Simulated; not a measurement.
Steps from a short run of molecular dynamics on a 2×2×1 supercell (16 atoms) of Ga2SbP (ordering on wurtzite), relaxed with r2SCAN; forces from PBE, 3×3×2 mesh, Fermi-Dirac smearing of 0.020 eV, constant energy and volume (NVE), started at 200 K. Spin polarisation is off, nuclei are classical, and the run is far too short for thermal averages. The structure comes from a prototype and may be hypothetical.

Cell vectors in Å:
```
 8.1710  0.0000  0.0000
-4.0855  7.0763  0.0000
 0.0000  0.0000  6.7573
```

Task: At 6 fs the positions in Å are
```
P    2.056   1.163   0.003
Sb   0.002   2.360   3.365
Ga   2.041   1.162   4.382
Ga  -0.013   2.359   0.707
P   -0.016   4.732  -0.014
Sb  -2.042   5.907   3.347
Ga  -0.004   4.719   4.391
Ga  -2.049   5.892   0.708
P    6.144   1.181  -0.017
Sb   4.081   2.367   3.368
Ga   6.116   1.168   4.388
Ga   4.083   2.372   0.695
P    4.110   4.731   0.006
Sb   2.047   5.887   3.366
Ga   4.092   4.711   4.374
Ga   2.056   5.900   0.715
```
What are the forces, and how far does the free energy (smearing included) lie above that of step 0, with the atoms on their sites?

Result: 1.5 meV an atom; forces in eV/Å:
```
P   -0.144   0.162   0.008
Sb  -0.094  -0.032  -0.109
Ga   0.007   0.160   0.185
Ga   0.165   0.057  -0.078
P    0.183  -0.104   0.266
Sb   0.046  -0.173  -0.057
Ga  -0.048  -0.015  -0.044
Ga   0.132   0.078  -0.071
P   -0.162  -0.025   0.274
Sb   0.002  -0.164  -0.250
Ga   0.104   0.057  -0.071
Ga   0.110  -0.089   0.035
P   -0.223  -0.086  -0.105
Sb  -0.051   0.055  -0.129
Ga   0.053   0.113   0.267
Ga  -0.081   0.005  -0.123
```

Task: At 12 fs the positions in Å are
```
P    2.068   1.148   0.012
Sb   0.003   2.361   3.370
Ga   2.039   1.146   4.381
Ga  -0.025   2.359   0.706
P   -0.030   4.746  -0.020
Sb  -2.041   5.917   3.332
Ga  -0.009   4.720   4.397
Ga  -2.055   5.887   0.709
P    6.158   1.183  -0.025
Sb   4.077   2.375   3.375
Ga   6.104   1.157   4.391
Ga   4.081   2.385   0.684
P    4.132   4.743   0.015
Sb   2.050   5.877   3.371
Ga   4.100   4.705   4.365
Ga   2.070   5.903   0.722
```
What are the forces, and how far does the free energy (smearing included) lie above that of step 0, with the atoms on their sites?

Result: 5.3 meV an atom; forces in eV/Å:
```
P   -0.263   0.307  -0.093
Sb  -0.176  -0.070  -0.096
Ga   0.015   0.330   0.283
Ga   0.314   0.113  -0.072
P    0.343  -0.197   0.385
Sb   0.083  -0.351   0.018
Ga  -0.087  -0.021  -0.152
Ga   0.268   0.159  -0.074
P   -0.307  -0.054   0.397
Sb   0.001  -0.337  -0.363
Ga   0.197   0.119  -0.197
Ga   0.199  -0.173   0.132
P   -0.442  -0.175  -0.298
Sb  -0.099   0.096  -0.130
Ga   0.106   0.241   0.427
Ga  -0.151   0.013  -0.167
```

Task: At 36 fs the positions in Å are
```
P    2.079   1.134   0.029
Sb   0.002   2.363   3.384
Ga   2.031   1.105   4.394
Ga  -0.054   2.367   0.702
P   -0.036   4.771   0.001
Sb  -2.035   5.941   3.277
Ga  -0.031   4.724   4.412
Ga  -2.060   5.879   0.709
P    6.170   1.182  -0.013
Sb   4.060   2.392   3.388
Ga   6.070   1.122   4.392
Ga   4.084   2.425   0.648
P    4.156   4.766   0.009
Sb   2.061   5.840   3.388
Ga   4.135   4.698   4.356
Ga   2.113   5.916   0.743
```
What are the forces, and how far does the free energy (smearing included) lie above that of step 0, with the atoms on their sites?

Result: 15.7 meV an atom; forces in eV/Å:
```
P   -0.374   0.471  -0.207
Sb  -0.331  -0.224  -0.070
Ga   0.007   0.771   0.364
Ga   0.568   0.180   0.048
P    0.504  -0.311   0.247
Sb   0.123  -0.695   0.429
Ga  -0.088  -0.028  -0.170
Ga   0.440   0.300  -0.288
P   -0.488  -0.043   0.245
Sb  -0.012  -0.707  -0.585
Ga   0.391   0.307  -0.231
Ga   0.225  -0.421   0.403
P   -0.589  -0.238  -0.418
Sb  -0.178   0.137  -0.129
Ga   0.155   0.496   0.525
Ga  -0.354   0.006  -0.164
```

Task: At 54 fs positions (Å), velocities (Å/fs) and forces (eV/Å) are
```
P   2.0461  1.1746  0.0208   -0.0024  0.0030 -0.0006   -0.0967  0.1435  0.0770
Sb -0.0088  2.3579  3.3920   -0.0008 -0.0004  0.0004   -0.2691 -0.2399 -0.0889
Ga  2.0260  1.1116  4.4218   -0.0003  0.0012  0.0017   -0.0408  0.6127  0.0072
Ga -0.0476  2.3810  0.7003    0.0009  0.0009  0.0000    0.2985 -0.0037  0.1208
P   0.0146  4.7564  0.0476    0.0035 -0.0013  0.0024    0.0990 -0.0718 -0.2110
Sb -2.0265  5.9408  3.2476    0.0005 -0.0004 -0.0012    0.0668 -0.3825  0.7262
Ga -0.0525  4.7246  4.4146   -0.0012  0.0000  0.0002    0.0746 -0.0798  0.1003
Ga -2.0418  5.8879  0.6940    0.0013  0.0008 -0.0014    0.1534  0.1777 -0.5802
P   6.1258  1.1768  0.0269   -0.0032 -0.0001  0.0020   -0.0944  0.1181 -0.2021
Sb  4.0470  2.3860  3.3820   -0.0007 -0.0007 -0.0007    0.0332 -0.4340 -0.4771
Ga  6.0638  1.1106  4.3808    0.0001 -0.0003 -0.0007    0.3176  0.2923  0.0415
Ga  4.0973  2.4349  0.6410    0.0008  0.0000  0.0002   -0.0709 -0.4214  0.4439
P   4.1090  4.7566 -0.0409   -0.0030 -0.0007 -0.0028    0.0869  0.0106  0.2347
Sb  2.0640  5.8159  3.3960    0.0001 -0.0012  0.0004   -0.1111  0.1174 -0.1362
Ga  4.1695  4.7166  4.3740    0.0020  0.0014  0.0013   -0.0259  0.1985 -0.0068
Ga  2.1272  5.9255  0.7496    0.0003  0.0005  0.0003   -0.4212 -0.0377 -0.0492
```
Where are the atoms one step (3 fs) later, and what forces do they feel?

Result:
```
P   2.0388  1.1839  0.0192   -0.0309  0.0724  0.1318
Sb -0.0113  2.3565  3.3932   -0.2485 -0.2295 -0.0967
Ga  2.0250  1.1156  4.4269   -0.0480  0.5566 -0.0670
Ga -0.0449  2.3836  0.7005    0.2273 -0.0400  0.1311
P   0.0253  4.7524  0.0544    0.0107 -0.0177 -0.2747
Sb -2.0249  5.9395  3.2443    0.0571 -0.3029  0.7500
Ga -0.0559  4.7245  4.4151    0.1100 -0.0913  0.1383
Ga -2.0378  5.8903  0.6893    0.1093  0.1554 -0.6019
P   6.1162  1.1766  0.0328   -0.0024  0.1364 -0.2655
Sb  4.0449  2.3836  3.3797    0.0476 -0.3638 -0.4403
Ga  6.0643  1.1101  4.3788    0.2869  0.2756  0.0821
Ga  4.0996  2.4346  0.6418   -0.1322 -0.3973  0.4358
P   4.1001  4.7545 -0.0489    0.1935  0.0423  0.3592
Sb  2.0642  5.8122  3.3971   -0.0972  0.1168 -0.1355
Ga  4.1753  4.7210  4.3778   -0.0644  0.1273 -0.1140
Ga  2.1278  5.9271  0.7504   -0.4188 -0.0403 -0.0327
```
The temperature goes from 113.6 to 114.9 K.

Task: At 66 fs the positions in Å are
```
P    2.017   1.212   0.017
Sb  -0.020   2.351   3.396
Ga   2.022   1.132   4.441
Ga  -0.035   2.391   0.702
P    0.057   4.741   0.070
Sb  -2.020   5.934   3.238
Ga  -0.065   4.724   4.418
Ga  -2.025   5.899   0.671
P    6.088   1.179   0.045
Sb   4.039   2.375   3.371
Ga   6.068   1.110   4.374
Ga   4.105   2.431   0.647
P    4.078   4.749  -0.066
Sb   2.064   5.802   3.400
Ga   4.192   4.735   4.388
Ga   2.127   5.931   0.753
```
What are the forces, and how far does the free energy (smearing included) lie above that of step 0, with the atoms on their sites?

Result: 11.4 meV an atom; forces in eV/Å:
```
P    0.175  -0.134   0.255
Sb  -0.176  -0.174  -0.126
Ga  -0.064   0.366  -0.268
Ga   0.001  -0.129   0.164
P   -0.241   0.134  -0.413
Sb   0.040  -0.055   0.756
Ga   0.215  -0.126   0.213
Ga   0.005   0.096  -0.583
P    0.271   0.151  -0.409
Sb   0.102  -0.152  -0.305
Ga   0.169   0.203   0.173
Ga  -0.307  -0.292   0.392
P    0.439   0.102   0.649
Sb  -0.062   0.128  -0.125
Ga  -0.181  -0.087  -0.379
Ga  -0.384  -0.031   0.005
```

Task: At 72 fs positions (Å), velocities (Å/fs) and forces (eV/Å) are
```
P   2.0044  1.2295  0.0194   -0.0018  0.0027  0.0006    0.3013 -0.2507  0.2796
Sb -0.0259  2.3471  3.3980   -0.0011 -0.0007  0.0002   -0.1239 -0.1180 -0.1464
Ga  2.0191  1.1447  4.4496   -0.0005  0.0023  0.0012   -0.0672  0.2318 -0.3636
Ga -0.0287  2.3954  0.7042    0.0011  0.0006  0.0004   -0.1424 -0.1621  0.1861
P   0.0746  4.7347  0.0744    0.0027 -0.0008  0.0004   -0.3766  0.2091 -0.4532
Sb -2.0164  5.9307  3.2360    0.0006 -0.0006 -0.0001    0.0436  0.1035  0.7079
Ga -0.0703  4.7221  4.4212   -0.0007 -0.0003  0.0006    0.2737 -0.1468  0.2201
Ga -2.0166  5.9047  0.6547    0.0014  0.0010 -0.0029   -0.0434  0.0628 -0.4973
P   6.0732  1.1820  0.0479   -0.0022  0.0007  0.0000    0.4238  0.1298 -0.4547
Sb  4.0350  2.3688  3.3637   -0.0006 -0.0011 -0.0012    0.1457 -0.0250 -0.1961
Ga  6.0710  1.1117  4.3711    0.0006  0.0003 -0.0003    0.0747  0.1364  0.2017
Ga  4.1074  2.4265  0.6534    0.0002 -0.0008  0.0012   -0.3959 -0.2069  0.3494
P   4.0686  4.7471 -0.0680   -0.0010 -0.0003  0.0002    0.5317  0.1176  0.7208
Sb  2.0642  5.7952  3.4009    0.0000 -0.0011  0.0002   -0.0479  0.1487 -0.1088
Ga  4.2024  4.7436  4.3923    0.0016  0.0014  0.0006   -0.2574 -0.2188 -0.4649
Ga  2.1235  5.9340  0.7541   -0.0007  0.0004  0.0003   -0.3399 -0.0114  0.0195
```
Where are the atoms one step (3 fs) later, and what forces do they feel?

Result:
```
P   1.9993  1.2372  0.0216    0.3553 -0.2986  0.2709
Sb -0.0291  2.3449  3.3987   -0.0979 -0.0852 -0.1564
Ga  2.0176  1.1517  4.4530   -0.0666  0.1648 -0.3957
Ga -0.0256  2.3972  0.7056   -0.2069 -0.1696  0.1959
P   0.0821  4.7325  0.0749   -0.4289  0.2342 -0.4565
Sb -2.0147  5.9289  3.2359    0.0502  0.1778  0.6709
Ga -0.0722  4.7211  4.4232    0.2975 -0.1553  0.2096
Ga -2.0123  5.9079  0.6458   -0.0623  0.0477 -0.4348
P   6.0673  1.1843  0.0474    0.4843  0.1127 -0.4600
Sb  4.0333  2.3656  3.3600    0.1694  0.0319 -0.1373
Ga  6.0729  1.1128  4.3702    0.0249  0.0992  0.2052
Ga  4.1077  2.4239  0.6571   -0.4254 -0.1650  0.3242
P   4.0662  4.7465 -0.0663    0.5564  0.1204  0.7123
Sb  2.0641  5.7921  3.4015   -0.0440  0.1629 -0.0983
Ga  4.2070  4.7477  4.3937   -0.2941 -0.2795 -0.4735
Ga  2.1213  5.9353  0.7549   -0.3121  0.0016  0.0235
```
The temperature goes from 96.8 to 93.8 K.

Where bands overlap the cell is a metal at that level, and these k meshes limit energies, forces and stress. Overlaps of a few tenths of an eV in semilocal functionals can be an artefact that a hybrid or GW lifts.

The PBE dynamics run behind this (16 atoms in its input) took 7 min on 4 threads of Arm Neoverse N1, with a peak memory of 1.6 GiB. Command: `dft run input.yaml --threads 4 --pin off --max-ram 3686MiB --backend cpu --events-out ev --progress --plain --runs-dir out`. The host was shared, and the program was a development build.
